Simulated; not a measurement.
Method: DFT PBE, scalar-relativistic, plane waves, PAW. Each cell gets a short relaxation within its symmetry: 420 eV, a coarse mesh through Γ, smearing of 0.2 eV, at most 16 steps to 0.08 eV/Å and 0.8 GPa. No spin polarisation. Energies are free energies per atom, good to about 0.1 eV/atom between metallic cells, end volumes are rough, and groups of ends are read at 0.1 Å.

Four unrelaxed guesses for BaTe:

A.

```
CELL_PARAMETERS angstrom
3.78165 0.00000 0.00000
-1.89083 3.27501 0.00000
0.00000 0.00000 5.67403
ATOMIC_POSITIONS crystal
Ba 0.00000 0.00000 0.50000
Te 0.00000 0.00000 0.00000
```

B.

```
CELL_PARAMETERS angstrom
-2.32081 2.44562 3.49864
2.32081 -2.44562 3.49864
2.32081 2.44562 -3.49864
ATOMIC_POSITIONS crystal
Ba 0.89878 0.39878 0.50000
Te 0.51575 0.01575 0.50000
```

C.

```
CELL_PARAMETERS angstrom
-2.07882 2.07882 7.11044
2.07882 -2.07882 7.11044
2.07882 2.07882 -7.11044
ATOMIC_POSITIONS crystal
Ba 0.00000 0.00000 0.00000
Ba 0.75000 0.25000 0.50000
Te 0.50000 0.50000 0.00000
Te 0.25000 0.75000 0.50000
```

D.

```
CELL_PARAMETERS angstrom
0.00000 3.07174 3.07174
3.07174 0.00000 3.07174
3.07174 3.07174 0.00000
ATOMIC_POSITIONS crystal
Ba 0.00000 0.00000 0.00000
Te 0.75000 0.75000 0.75000
```

Question: Which guess ends lowest, and in what structure?

Answer: B: its symmetry rises from Imm2 to Fm-3m. Ba has 6 Te at 3.53 Å; Te is surrounded by 6 Ba at 3.53 Å.

```
guess  start group  E start (eV/atom)  end group  E end (eV/atom)  V start (Å³/atom)  V end (Å³/atom)
    A       P6/mmm               2.27     P6/mmm             1.43               35.1             79.2
    B         Imm2               0.76      Fm-3m             0.00               39.7             44.1
    C     I4_1/amd               1.38   I4_1/amd             0.33               30.7             42.3
    D        F-43m               3.24      F-43m             0.27               29.0             61.2
```

Energies count from the lowest end of the screen.

These runs have no spin–orbit coupling, which can matter for Te. Some structure types and database cells were kept out of the candidates from the start, so a known form may be missing.

Timing: 4 of the runs behind this (PBE cell relaxation; inputs of 2 to 4 atoms) needed 40 to 71 s of wall time each, on one thread of Intel Xeon Platinum 8259CL (Skylake/Cascade Lake). Launch command: `dft run input.yaml --threads 1 --pin off --max-ram 2560MiB --backend cpu --events-out ev --progress --plain --runs-dir out`. The hosts were shared, and the program was a development build.
